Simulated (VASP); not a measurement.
Al2P3: single point with PBE

Al2P3:

```
Al P
1.0
     3.48775    0.00000    0.00000
     0.00000    3.48775    0.00000
     0.00000    0.00000    6.46305
Al P
2 3
Direct
  0.50000 0.00000 0.25601
  0.00000 0.50000 0.74399
  0.00000 0.00000 0.00000
  0.50000 0.00000 0.63162
  0.00000 0.50000 0.36838
```

The cell was built by a generator and needn't be a form met in nature.

| Quantity | Value |
| --- | --- |
| Program | VASP 6.6.1 |
| Task | single point |
| Functional | PBE |
| Potentials or basis | VASP PAW PBE potentials, release 64 (Al, P) |
| Cutoff | 520 eV |
| k mesh | 8 × 8 × 4 |
| Occupations | fermi-dirac, width 0.05 eV |
| Spin | no spin polarisation |

The pressure is 7.5 GPa. The largest force is 0.449 eV/Å. The band gap on the k mesh is none (metal or under the smearing width).

Forces in eV/Å, atoms in the order of the input:
```
Al   0.000  0.000  0.116
Al   0.000  0.000 -0.116
P    0.000  0.000  0.000
P    0.000  0.000  0.449
P    0.000  0.000 -0.449
```

Stress tensor (GPa, compression positive):
```
7.12 0.00 0.00
0.00 7.12 0.00
0.00 0.00 8.35
```

Levels at points of the mesh, in eV from the Fermi level:
| k point | band 8 | band 9 | band 10 | band 11 | band 12 | band 13 |
| --- | --- | --- | --- | --- | --- | --- |
| (0.00, 0.00, 0.00) | -0.91 | -0.33 | -0.33 | -0.16 | -0.16 | 1.29 |
| (0.50, 0.00, 0.00) | -0.79 | -0.60 | 0.13 | 0.29 | 0.54 | 3.18 |
| (0.50, 0.50, 0.00) | -4.67 | -3.98 | -3.98 | -3.31 | 0.71 | 1.75 |
| (0.00, 0.00, 0.50) | -1.98 | -1.98 | -0.57 | 1.80 | 1.80 | 1.80 |
| (0.50, 0.00, 0.50) | -1.94 | -1.18 | -0.56 | -0.17 | 1.90 | 2.71 |
| (0.50, 0.50, 0.50) | -3.77 | -2.00 | -1.78 | -1.78 | -1.74 | 1.07 |

Wall time 29 s on 1 thread of AMD EPYC 9R45 96-Core Processor (Zen 5), on a shared host, peak memory 0.17 GiB.
